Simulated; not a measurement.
All numbers below come from an electronic-structure code, DFT PBE, scalar-relativistic, plane waves, PAW. Settings: cutoff 420 eV, Γ-centred meshes spaced at most about 0.3 Å⁻¹, and about 0.25 Å⁻¹ or finer for metals (2π included), Gaussian smearing. No spin polarisation.

These are static total energies at zero pressure.

**Question.** Order these relaxed structures of HfTi4Si by energy, lowest first, with the energy over the lowest of them.
A.

```
CELL_PARAMETERS angstrom
0.00000 3.75048 3.75048
3.75048 0.00000 3.75048
3.75048 3.75048 0.00000
ATOMIC_POSITIONS crystal
Hf 0.25000 0.25000 0.25000
Ti 0.62211 0.62211 0.13367
Ti 0.62211 0.13367 0.62211
Ti 0.13367 0.62211 0.62211
Ti 0.62211 0.62211 0.62211
Si 0.00000 0.00000 0.00000
```

B.

```
CELL_PARAMETERS angstrom
6.31439 0.00000 0.00000
0.00000 6.31439 0.00000
0.00000 0.00000 2.92020
ATOMIC_POSITIONS crystal
Hf 0.00000 0.00000 0.50000
Ti 0.17636 0.50000 0.50000
Ti 0.82364 0.50000 0.50000
Ti 0.50000 0.17636 0.50000
Ti 0.50000 0.82364 0.50000
Si 0.50000 0.50000 0.00000
```

C.

```
CELL_PARAMETERS angstrom
4.55326 0.00000 0.00000
-2.27663 3.94324 0.00000
0.00000 0.00000 5.61724
ATOMIC_POSITIONS crystal
Hf 0.00000 0.00000 0.00000
Ti 0.33333 0.66667 0.74162
Ti 0.33333 0.66667 0.25838
Ti 0.66667 0.33333 0.74162
Ti 0.66667 0.33333 0.25838
Si 0.00000 0.00000 0.50000
```

**Answer.** C (0 meV/atom), A (338 meV/atom), B (661 meV/atom). Forms: C P6/mmm; A F-43m; B P4/mmm. Counting Hf or Ti atoms around Si (for each partner element, those within 1.25 times its shortest distance or 1.15 times the sum of covalent radii, where it is the nearest in units of that sum or under 1.3): C has Si 14; A has Si 16; B has Si 8. All come from invented guesses.

Spin–orbit coupling, which can matter for Hf, is left out. Cells relaxed within their symmetry can be saddle points. Some candidate types were left out of the draw beforehand, so a known form may be missing.
